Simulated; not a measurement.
The computed numbers are results of PBEsol, scalar-relativistic (collinear spin) in a plane-wave PAW code at 420 eV, 12×12×12 k-mesh, Gaussian smearing of 0.05 eV. The datasets are the program's generated set soft_2.

A crystal of composition XN, relaxed at this level of theory, gives this pattern between 10° and 80°.

Cu Kα1 powder pattern (kinematic, no thermal factors).
```json
{"2θ (°)": "37.07", "relative intensity": "100"}
{"2θ (°)": "43.07", "relative intensity": "29"}
{"2θ (°)": "62.54", "relative intensity": "38"}
{"2θ (°)": "74.99", "relative intensity": "32"}
{"2θ (°)": "78.95", "relative intensity": "6"}
```

Question: Which lattice and cell does the pattern come from?

Answer: Cubic, space group F-43m (No. 216), a = 4.197 Å, b = 4.197 Å, c = 4.197 Å, α = 90.00°, β = 90.00°, γ = 90.00°. The line positions fix the lattice at most, not the space group, and lines under 1 % of the strongest aren't listed; this is the group of the computed cell.

The calculation on XN, where X is one element, gave:

| Item | Value |
| --- | --- |
| Band gap | zero (metallic) |
| Density of states at the Fermi level | 0.72 states/(eV·atom) |
| Magnetic state | non-magnetic (the starting moments died out) |
| Site spin moments | none |
| Formation energy from the elements (0 K, uncorrected) | -0.02 eV/atom |
| Bulk modulus (Birch–Murnaghan) | 277 GPa |
| Pressure derivative B0′ | 4.6 |

Sites: X on 4a, N on 4d.

Question: Which element is X?
A. Cu
B. Mn
C. Co
D. Ni

Answer: C. X is Co, so the compound is CoN.

The structure was built from a prototype; whether the compound forms in it isn't claimed.

The starting moments died out; a magnetic state reached from other starts isn't excluded.

Time and hardware: 5 of the runs behind this (inputs of 2 atoms) took 3.5 to 10 s of wall time each (median 4.1 s), on 4 threads (processor not recorded). The program was a development build.
